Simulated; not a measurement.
# EuF2 (fluorite): zero-pressure volume and bulk modulus with r²SCAN + D4

The task here is to estimate one member of a computed series from the others.

Program: an electronic-structure code. Level of theory: DFT r²SCAN + D4 with U = 4 eV on Eu 4f, scalar-relativistic, plane waves, PAW. These are calculated values, not measurements.

2 further runs of the same task are left out: 2 set aside as unsound or not needed.

### Starting point

It takes space group Fm-3m (No. 225, cubic). Conventional cell: a = 5.796 Å, b = 5.796 Å, c = 5.796 Å, α = 90.00°, β = 90.00°, γ = 90.00°. Eu (site symmetry m-3m) has 8 F at 2.51 Å as nearest neighbours. F (site symmetry -43m) has 4 Eu at 2.51 Å as nearest neighbours.

Coordinates:

```cif
data_structure
_symmetry_space_group_name_H-M 'Fm-3m'
_symmetry_Int_Tables_number 225
_cell_length_a 5.7960
_cell_length_b 5.7960
_cell_length_c 5.7960
_cell_angle_alpha 90.000
_cell_angle_beta 90.000
_cell_angle_gamma 90.000
_cell_volume 194.71
loop_
_atom_site_label
_atom_site_type_symbol
_atom_site_symmetry_multiplicity
_atom_site_Wyckoff_symbol
_atom_site_fract_x
_atom_site_fract_y
_atom_site_fract_z
_atom_site_occupancy
Eu1 Eu 4 a 0.00000 0.00000 0.00000 1
F1 F 8 c 0.25000 0.75000 0.75000 1
```

An earlier run on this cell at PBE+U (U_eff = 6 eV on Eu 4f) gave 4.24 GPa at 16.226 Å³/atom (8×8×8 mesh), mesh gap 2.52 eV, moments in the atoms' spheres Eu 6.77 μB. The cell is compressed at this level.

Set-up of the first run:

input.yaml reads:

```yaml
crystal:
  lattice:
    - [0.0, 2.897999016, 2.897999016]
    - [2.897999016, 0.0, 2.897999016]
    - [2.897999016, 2.897999016, 0.0]
  atoms:
    - { symbol: Eu, position: [0.0, 0.0, 0.0], spin: 7.44 }
    - { symbol: F, position: [0.25, 0.25, 0.25] }
    - { symbol: F, position: [0.75, 0.75, 0.75] }
basis:
  ecutwfc: 500
  ecutrho_ratio: 4
kpoints:
  mp_grid: { grid: [8, 8, 8] }
hamiltonian:
  xc: r2scan
  dispersion: d4
  hubbard: { sites: [{ species: Eu, l: f, u_eff: 4.0 }] }
scf:
  occupations: { method: gaussian, width: 0.05 }
  lower_state_search: "off"
output:
  forces: true
  stress: true
  eigenvalues: true
  populations: true
  hubbard: { sites: [{ species: Eu, l: f }] }
magnetization:
  spin_polarized: true
checkpoint:
  read: start.run
  write: ck
  compress: false
  write_wavefunctions: false
  write_every: 100000
```

start.run holds the state of a PBE+U run on this cell.

Run with:

```bash
dft run input.yaml --threads 4 --pin off --max-ram 6144MiB --backend cpu --events-out ev --progress --plain --runs-dir out
```

Among the steps run: At the given cell; Stepping to 16.306 Å³/atom; Stepping to 16.378 Å³/atom; Volume × 0.98 of the new zero; Volume × 1.02 of the new zero; Volume × 0.96 of the new zero; Volume × 1.04 of the new zero.

One of the session's tables, all rows but one given; the rest of the session is left out.

It belongs to the step «Energy and pressure against volume». 

| volume (Å³/atom) | energy (meV/atom) | pressure (GPa) |
| --- | --- | --- |
| 15.723 | 6.86 | 3.50 |
| 16.050 | 1.64 | 1.65 |
| 16.378 | 0.00 | 0.00 |
| 16.705 | ? | ? |
| 17.033 | 5.90 | -2.79 |

Q: Estimate the row for volume (Å³/atom) = 16.705 from the others.

Worked estimate for «energy (meV/atom)». A straight line through the neighbours (16.378, 0.00) and (17.033, 5.90) gives 0.00 + (5.90 − 0.00) × (16.705 − 16.378) / (17.033 − 16.378) = 2.95; a parabola fitted to 3 rows on both sides gives 1.42.

**Answer.** energy (meV/atom): 1.53; pressure (GPa): -1.47. In «energy (meV/atom)» the line misses by +1.42 and the parabola by -0.11.

Limits of these values: Warnings in the runs' records: stability check not made.

Timing: 8 of the runs behind this (inputs of 3 atoms) needed 1.2 to 6.2 s of wall time each (median 6.1 s), on 4 threads of Arm Neoverse V2. The hosts were shared, so the times are rough. The program was a development build.
